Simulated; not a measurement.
The calculation used DFT PBE, scalar-relativistic, plane waves, PAW. All cells share a 420 eV cutoff and Γ-centred k meshes spaced at most about 0.3 Å⁻¹ (about 0.25 or finer for metals, 2π included). No spin polarisation.

Temperature and zero-point effects are left out.

Two relaxed structures of Ca3H:

1.

```
Ca H
1.0
    -2.39970    2.39970    5.96269
     2.39970   -2.39970    5.96269
     2.39970    2.39970   -5.96269
Ca H
3 1
Direct
  0.50000 0.50000 0.00000
  0.25000 0.75000 0.50000
  0.75000 0.25000 0.50000
  0.00000 0.00000 0.00000
```

2.

```
Ca H
1.0
     5.15657    0.00000    0.00000
     0.00000    5.15657    0.00000
     0.00000    0.00000    5.15657
Ca H
3 1
Cartesian
  2.5783 2.5783 0.0000
  2.5783 0.0000 2.5783
  0.0000 2.5783 2.5783
  0.0000 0.0000 0.0000
```

Question: Which would you expect to be lower, and how large is the difference?

Answer: Cell 1 is lower, by 43 meV/atom. Cell 1 has the TiAl3 (D0_22) type, space group I4/mmm (No. 139), 34.3 Å³/atom and no gap on its mesh; cell 2 has the Cu3Au (L1_2) type, space group Pm-3m (No. 221), 34.3 Å³/atom and no gap. Counting Ca atoms around H (those within 1.25 times the shortest such distance or 1.15 times the sum of covalent radii; a plus sign parts nearer from farther groups; the shortest distance is added where it is long for a bond), cell 1 has H 4+8 from 3.4 Å and cell 2 has H 12 from 3.6 Å. Even the lower one lies +0.45 eV/atom against the reference forms of the elements (uncorrected), so neither is stable at this level. In cell 1, Ca on a site of symmetry 4/mmm has 4 H at 3.39 Å and 8 Ca at 3.83 Å; Ca on a site of symmetry -4m2 is surrounded by 4 Ca at 3.39 Å, 4 Ca at 3.83 Å and 4 H at 3.83 Å; H has 4 Ca at 3.39 Å and 8 Ca at 3.83 Å. In cell 2, Ca is surrounded by 4 H at 3.65 Å and 8 Ca at 3.65 Å; H is surrounded by 12 Ca at 3.65 Å (long contacts). Both come from invented guesses. The lowest form computed isn't among them: it has space group P6_3/mmc (No. 194), 34.6 Å³/atom and lies 0.36 eV/atom below the best shown.

With hydrogen, zero-point motion can shift such differences by 10 meV/atom or more. Cells relaxed within their symmetry can be saddle points. Some structure types and database cells were kept out of the candidates from the start, so a known form may be missing.
